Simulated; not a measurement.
Level of theory: DFT PBE, scalar-relativistic, plane waves, PAW. Settings: cutoff 420 eV, Γ-centred meshes spaced at most about 0.3 Å⁻¹, and about 0.25 Å⁻¹ or finer for metals (2π included), Gaussian smearing. No spin polarisation.

These are static total energies at zero pressure.

Question: Which of these relaxed structures of Sc3InB is the lowest in energy?
1.

```
Sc In B
1.0
     4.68843    0.00000    0.00000
     0.00000    4.68843    0.00000
     0.00000    0.00000    4.68843
Sc In B
3 1 1
Direct
  0.00000 0.50000 0.50000
  0.50000 0.00000 0.50000
  0.50000 0.50000 0.00000
  0.00000 0.00000 0.00000
  0.50000 0.50000 0.50000
```

2.

```
Sc In B
1.0
     6.16895    0.00000    0.00000
    -3.08447    5.34246    0.00000
     0.00000    0.00000    6.22092
Sc In B
6 2 2
Direct
  0.50000 0.50000 0.75136
  0.00000 0.50000 0.75136
  0.50000 0.00000 0.75136
  0.00000 0.50000 0.24864
  0.50000 0.50000 0.24864
  0.50000 0.00000 0.24864
  0.00000 0.00000 0.50000
  0.00000 0.00000 0.00000
  0.66667 0.33333 0.50000
  0.33333 0.66667 0.50000
```

3.

```
Sc In B
1.0
    -2.35536    2.35536    4.67406
     2.35536   -2.35536    4.67406
     2.35536    2.35536   -4.67406
Sc In B
3 1 1
Cartesian
  2.3554 0.0000 0.0080
  0.0000 2.3554 0.0080
  0.0000 0.0000 6.8815
  0.0000 0.0000 2.2775
  0.0000 0.0000 4.6946
```

Answer: 1. The next of these, cell 3, lies 156 meV/atom higher. Forms: cell 1 antiperovskite type, Pm-3m; cell 3 I4mm; cell 2 P6/mmm. Counting In or Sc atoms around B (for each partner element, those within 1.25 times its shortest distance or 1.15 times the sum of covalent radii, where it is the nearest in units of that sum or under 1.3; a plus sign parts groups by distance over the sum of covalent radii): cell 1 has B 6; cell 3 has B 5+1; cell 2 has B 6. Origin: cell 1, reached from a cell as deposited in COD, among other starts; cell 2 and cell 3, invented.

Cells relaxed within their symmetry can be saddle points. Some structure types and database cells were kept out of the candidates from the start, so a known form may be missing.
